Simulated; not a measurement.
All numbers below come from DFT PBE, scalar-relativistic, plane waves, PAW. Plane waves to 420 eV, a 14×14×14 mesh through Γ for the 2-atom cell and 0.10 eV Gaussian smearing; collinear spin.

Energies over the elements count from the elements' standard structures at the same level, with no fitted energy shifts.

Problem. Propose a candidate for a cubic metal with formula GdBi, with a formation energy near −0.70 eV/atom, a density near 10.05 g/cm³ and a net moment near 3.6 μB per atom, in a cell of 2 atoms.

Solution. GdBi, space group Pm-3m (No. 221). Around Gd lie 8 Bi at 3.40 Å and 6 Gd at 3.93 Å; Bi is surrounded by 8 Gd at 3.40 Å and 6 Bi at 3.93 Å.

```
Gd Bi
1.0
     3.92601    0.00000    0.00000
     0.00000    3.92601    0.00000
     0.00000    0.00000    3.92601
Gd Bi
1 1
Cartesian
  1.9630 1.9630 1.9630
  0.0000 0.0000 0.0000
```

* Volume per atom: 30.26 Å³
* Density: 10.05 g/cm³
* Energy over the elements: −0.70 eV/atom
* Gap on the 14×14×14 mesh of the 2-atom cell: 0 eV (a metal)
* Net moment per atom: 3.58 μB
* Moment by site: Gd 7.1 μB

The structure comes from a generated guess, relaxed at this level; another structure or a mixture of phases may lie lower. Other answers may fit too; this one was computed.

Spin–orbit coupling, which can matter for Bi, is left out. The 4f shell of Gd is treated without a Hubbard U, which places its levels poorly. The magnetic state reached may not be the lowest. A structure relaxed within its symmetry needn't be a true minimum. Site moments count only spheres around the atoms; the net moment includes the space between them.

Wall-clock times with 2 atoms in the input, where recorded: PBE single point, 8.4 s; PBE cell relaxation, 3 min. They ran on one thread of Arm Neoverse N1. Launch command: `dft run input.yaml --threads 1 --pin off --max-ram 2560MiB --backend cpu --events-out ev --progress --plain --runs-dir out`. Each time covers all that its run computed. The hosts were shared, so the times are rough. The program was a development build.
